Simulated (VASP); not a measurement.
BP in VASP 6.6.1, single-point calculation

INCAR

```
NSW = 0
NELM = 120
ISIF = 2
EDIFF = 1E-7
LASPH = .TRUE.
NBANDS = 11
SIGMA = 0.02
ISPIN = 2
ENCUT = 520
LCHARG = .FALSE.
MAGMOM = 3 3
LWAVE = .FALSE.
IBRION = -1
GGA = PE
LREAL = .FALSE.
NELECT = 7
PREC = Accurate
ISMEAR = -1
```

KPOINTS

```
KPOINTS created by Atomic Simulation Environment
0
Gamma
8 8 8
0 0 0
```

POSCAR

```
B  P
 1.0000000000000000
    -0.0407000000000000    2.2532999999999999    2.1894999999999998
     2.2153999999999998   -0.0424000000000000    2.1911999999999998
     2.1730999999999998    2.2126999999999999   -0.0002000000000000
 B   P
   1   1
Cartesian
  2.1913829799999998  2.2465101999999999  0.2453413800000000
  2.1145008700000001  2.1085532700000003  2.2555486200000003
```

The recommended PBE PAW datasets give the neutral cell 8 valence electrons.

Command

```
mpirun -np 1 vasp_std
```

OSZICAR

```
N       E                     dE             d eps       ncg     rms          rms(c)
DAV:   1     0.228561055561E+01    0.22856E+01   -0.32058E+03 11464   0.540E+02
DAV:   2    -0.134173464255E+02   -0.15703E+02   -0.15038E+02 14669   0.887E+01
DAV:   3    -0.138665177531E+02   -0.44917E+00   -0.44717E+00 14160   0.128E+01
DAV:   4    -0.138679594664E+02   -0.14417E-02   -0.14415E-02 13131   0.844E-01
DAV:   5    -0.138679645712E+02   -0.51048E-05   -0.51055E-05 13887   0.499E-02    0.117E+01
DAV:   6    -0.185788249347E+02   -0.47109E+01   -0.97661E-01 11641   0.670E+00    0.445E+00
DAV:   7    -0.186573598036E+02   -0.78535E-01   -0.30626E-01 12544   0.261E+00    0.230E+00
DAV:   8    -0.186584673227E+02   -0.11075E-02   -0.39023E-02 14051   0.912E-01    0.719E-01
DAV:   9    -0.186587983392E+02   -0.33102E-03   -0.41974E-03 12286   0.378E-01    0.192E-01
DAV:  10    -0.186589998796E+02   -0.20154E-03   -0.14461E-03 12341   0.223E-01    0.824E-02
DAV:  11    -0.186590628569E+02   -0.62977E-04   -0.11251E-04 12617   0.766E-02    0.381E-02
DAV:  12    -0.186590646507E+02   -0.17937E-05   -0.21538E-05 14404   0.230E-02    0.168E-02
DAV:  13    -0.186590669661E+02   -0.23154E-05   -0.55118E-06 12421   0.154E-02    0.664E-03
DAV:  14    -0.186590670919E+02   -0.12580E-06   -0.52460E-07 12758   0.480E-03    0.205E-03
DAV:  15    -0.186590671119E+02   -0.20060E-07   -0.84592E-08  7745   0.196E-03
   1 F= -.18659067E+02 E0= -.18658553E+02  d E =-.102849E-02  mag=    -0.0000
```

It converged. Results: pressure -100.0 GPa; largest force 0.47 eV/Å; magnetic moment of the cell 0.00 μB.

The cell is charged and sits in a uniform background.

On sound settings PBE gives a gap of -4.56 eV on its mesh and a pressure of -8.1 GPa for the intended cell.

The run took about 65 s on one core of a shared host (Intel Xeon Platinum 8488C) and held 0.22 GiB at most.
